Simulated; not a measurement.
## CdH2O2: relaxed-ion elastic tensor

These are results of DFT PBE, scalar-relativistic, plane waves, PAW, not measurements. Plane waves to 420 eV; Γ-centred k mesh 12×12×6; fixed occupations. No spin polarisation.

Relaxed structure:
```yaml
crystal:
  lattice:
    - [3.57376, 0.00000, 0.00000]
    - [-1.78688, 3.09496, 0.00000]
    - [0.00000, 0.00000, 4.82558]
  atoms:
    - { symbol: Cd, position: [0.00000, 0.00000, 0.50000] }
    - { symbol: H, position: [0.33333, 0.66667, 0.93048] }
    - { symbol: H, position: [0.66667, 0.33333, 0.06952] }
    - { symbol: O, position: [0.33333, 0.66667, 0.72889] }
    - { symbol: O, position: [0.66667, 0.33333, 0.27111] }
```

The cell was found from a structure generator's guess, not taken from experiment. No dispersion correction is applied, so modes and constants that involve weak contacts between layers, chains or molecules come out too soft.

Task: Give the relaxed-ion elastic constants (GPa, Voigt order xx yy zz yz xz xy, on the Cartesian axes of the cell above).

Result:
C11 = 95.9, C12 = 45.9, C13 = 10.3, C14 = 1.8, C22 = 95.9, C23 = 10.3, C24 = -1.8, C33 = 29.9, C44 = 10.6, C55 = 10.6, C56 = 1.9, C66 = 25.0 GPa; the others vanish.

Task: Is the crystal stable against homogeneous strain?

Result: Yes: the least eigenvalue of the tensor is 10.3 GPa.

Task: And the moduli of a polycrystal (Hill averages)?

Result: B = 32 GPa, G = 17 GPa, E = 44 GPa, ν = 0.27.

Timing: the PBE elastic-constant run behind this (5 atoms in its input) needed 11 min of wall time on one thread of Intel Xeon at 2.5 GHz (Skylake/Cascade Lake), with a peak memory of 0.56 GiB. Launch command: `dft run input.yaml --threads 1 --pin off --max-ram 2560MiB --backend cpu --events-out ev --progress --plain --runs-dir out`. The host was shared, and the program was a development build.
